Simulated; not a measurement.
Ni started on a Si site in α-quartz SiO2, 72 atoms, charge −1

All numbers come from an electronic-structure code (PAW, plane waves, no spin–orbit coupling) at the single k point (¼, ¼, ¼) without its symmetry partners. The atoms were relaxed with PBEsol in a fixed cell; other functionals are single points on those atoms unless said otherwise. The valence top and gap of the host come from its small cell on a dense mesh, with the band extrema sought between the mesh points, lined up by the mean potential, PBEsol gap 5.72 eV, HSE06 gap 7.67 eV. The charge correction uses an assumed dielectric constant of 4.5.

Relaxed structure:

```yaml
crystal:
  lattice:
    - [9.90164, 0.00000, 0.00000]
    - [-4.95082, 8.57507, 0.00000]
    - [0.00000, 0.00000, 10.88588]
  atoms:
    - { symbol: Si, position: [0.24040, 0.00081, 0.16500] }
    - { symbol: Si, position: [0.23611, 0.01608, 0.67043] }
    - { symbol: Si, position: [0.23132, 0.50114, 0.16681] }
    - { symbol: Si, position: [0.22254, 0.50864, 0.66459] }
    - { symbol: Si, position: [0.73770, 0.99916, 0.17138] }
    - { symbol: Si, position: [0.73679, 0.99928, 0.66834] }
    - { symbol: Si, position: [0.73033, 0.49579, 0.16961] }
    - { symbol: Si, position: [0.73879, 0.49180, 0.66031] }
    - { symbol: Si, position: [0.01598, 0.23644, 0.33032] }
    - { symbol: Si, position: [0.00043, 0.24074, 0.83558] }
    - { symbol: Si, position: [0.99899, 0.73716, 0.33222] }
    - { symbol: Si, position: [0.99854, 0.73800, 0.82924] }
    - { symbol: Si, position: [0.50877, 0.22303, 0.33564] }
    - { symbol: Si, position: [0.50073, 0.23144, 0.83374] }
    - { symbol: Si, position: [0.49162, 0.73930, 0.34020] }
    - { symbol: Si, position: [0.49520, 0.73051, 0.83073] }
    - { symbol: Si, position: [0.26765, 0.26799, 0.00026] }
    - { symbol: Si, position: [0.26081, 0.76295, 0.99602] }
    - { symbol: Si, position: [0.25741, 0.77454, 0.50707] }
    - { symbol: Si, position: [0.76270, 0.26134, 0.00456] }
    - { symbol: Si, position: [0.77437, 0.25778, 0.49347] }
    - { symbol: Si, position: [0.75647, 0.75700, 0.00026] }
    - { symbol: Si, position: [0.75921, 0.75950, 0.50029] }
    - { symbol: Ni, position: [0.28768, 0.28731, 0.50027] }
    - { symbol: O, position: [0.21191, 0.13390, 0.10473] }
    - { symbol: O, position: [0.21844, 0.16446, 0.63655] }
    - { symbol: O, position: [0.20091, 0.63126, 0.10248] }
    - { symbol: O, position: [0.20220, 0.65700, 0.62421] }
    - { symbol: O, position: [0.70614, 0.13029, 0.11096] }
    - { symbol: O, position: [0.70502, 0.12661, 0.60157] }
    - { symbol: O, position: [0.69815, 0.62610, 0.10781] }
    - { symbol: O, position: [0.70349, 0.62047, 0.60003] }
    - { symbol: O, position: [0.37810, 0.06652, 0.26611] }
    - { symbol: O, position: [0.36989, 0.06611, 0.77737] }
    - { symbol: O, position: [0.36077, 0.58207, 0.27409] }
    - { symbol: O, position: [0.36374, 0.57180, 0.76648] }
    - { symbol: O, position: [0.87768, 0.07328, 0.27066] }
    - { symbol: O, position: [0.86778, 0.07862, 0.77493] }
    - { symbol: O, position: [0.86734, 0.57517, 0.27167] }
    - { symbol: O, position: [0.87259, 0.57624, 0.76443] }
    - { symbol: O, position: [0.44587, 0.25670, 0.46014] }
    - { symbol: O, position: [0.42813, 0.29706, 0.93646] }
    - { symbol: O, position: [0.41861, 0.79906, 0.44655] }
    - { symbol: O, position: [0.42221, 0.78839, 0.93804] }
    - { symbol: O, position: [0.93906, 0.28144, 0.44490] }
    - { symbol: O, position: [0.92551, 0.29223, 0.94623] }
    - { symbol: O, position: [0.91929, 0.79499, 0.43355] }
    - { symbol: O, position: [0.91735, 0.78450, 0.93903] }
    - { symbol: O, position: [0.16365, 0.21780, 0.36455] }
    - { symbol: O, position: [0.13348, 0.21218, 0.89586] }
    - { symbol: O, position: [0.12639, 0.70537, 0.39884] }
    - { symbol: O, position: [0.12954, 0.70639, 0.88980] }
    - { symbol: O, position: [0.65698, 0.20259, 0.37617] }
    - { symbol: O, position: [0.63096, 0.20123, 0.89814] }
    - { symbol: O, position: [0.62039, 0.70410, 0.40041] }
    - { symbol: O, position: [0.62554, 0.69850, 0.89273] }
    - { symbol: O, position: [0.06619, 0.37021, 0.22336] }
    - { symbol: O, position: [0.06604, 0.37846, 0.73454] }
    - { symbol: O, position: [0.07828, 0.86820, 0.22565] }
    - { symbol: O, position: [0.07279, 0.87797, 0.72991] }
    - { symbol: O, position: [0.57159, 0.36403, 0.23368] }
    - { symbol: O, position: [0.58161, 0.36077, 0.72637] }
    - { symbol: O, position: [0.57588, 0.87323, 0.23616] }
    - { symbol: O, position: [0.57473, 0.86770, 0.72882] }
    - { symbol: O, position: [0.29687, 0.42855, 0.06402] }
    - { symbol: O, position: [0.25553, 0.44470, 0.54050] }
    - { symbol: O, position: [0.29192, 0.92582, 0.05442] }
    - { symbol: O, position: [0.28102, 0.93925, 0.55572] }
    - { symbol: O, position: [0.78830, 0.42294, 0.06228] }
    - { symbol: O, position: [0.79879, 0.41891, 0.55404] }
    - { symbol: O, position: [0.78395, 0.91789, 0.06147] }
    - { symbol: O, position: [0.79477, 0.91953, 0.56717] }
```

Chemical potentials μ are those of reference phases of the elements at zero temperature by the same functional (the usual solids, diamond for C, grey Sn, and the molecules H2, N2, O2, F2, Cl2, Br2 and S8).

| functional | E(defect) − E(host) − Σ nμ + q·E_VBM (eV) | monopole (eV) | alignment (eV) | formation energy at E_F = VBM (eV) | moment (μB) | wall time, shared host |
| --- | --- | --- | --- | --- | --- | --- |
| PBEsol | 11.16 | 0.47 | -0.11 | 11.52 | 1.0 | 11 s on NVIDIA GB200 (relaxation) |
| HSE06 | 11.60 | 0.47 | -0.11 | 11.96 | 1.0 | 39 s on NVIDIA GB200 |

HSE06 one-electron levels near the gap (the ten most localised at most), from the host's valence top, not corrected for the charge's images:

```
level (eV)  spin  filling  atoms sharing it  element of the atom with most weight
      0.28    up     1.00               5.6                                     O
      0.43    up     1.00               4.3                                     O
      0.46  down     1.00               6.0                                     O
      0.88    up     1.00               4.9                                     O
      0.95    up     1.00               6.0                                     O
      0.96  down     1.00               5.7                                     O
      1.09  down     1.00               5.1                                    Ni
      4.21    up     0.00               2.7                                    Ni
      5.17  down     0.00               2.1                                    Ni
      5.20  down     0.00               1.8                                    Ni
```

All elements are taken at their own reference at once; growth conditions shift these energies, within the limits that competing phases set.

One k point and a cell of this size can leave errors of several tenths of an eV in such numbers.

The moment of 1.0 μB and the three empty Ni-centred levels, one spin-up and two spin-down, fit low-spin d⁷ Ni(III): the added electron takes the formal Ni(IV) of a neutral substitution down by one. The filled gap states lie low in the gap and are mostly oxygen-weighted and shared over several atoms. This suggests strong Ni–O covalency, with the d shell of the highly oxidised metal pulled down towards the O 2p states, so the oxidation state is a formal count rather than an ionic charge.

The large formation energy probably reflects the exchange of very strong Si–O bonds for weaker Ni–O ones. Being negatively charged, the defect becomes cheaper as the Fermi level rises.

A d⁷ ion in a regular tetrahedral oxide field would normally be a high-spin quartet. The relaxed oxygen cage is a flattened tetrahedron, which splits the upper d orbitals and can favour pairing, but semilocal relaxation may also have favoured the doublet. Without a relaxed quartet for comparison, the low-spin state can't be assigned as the ground state.
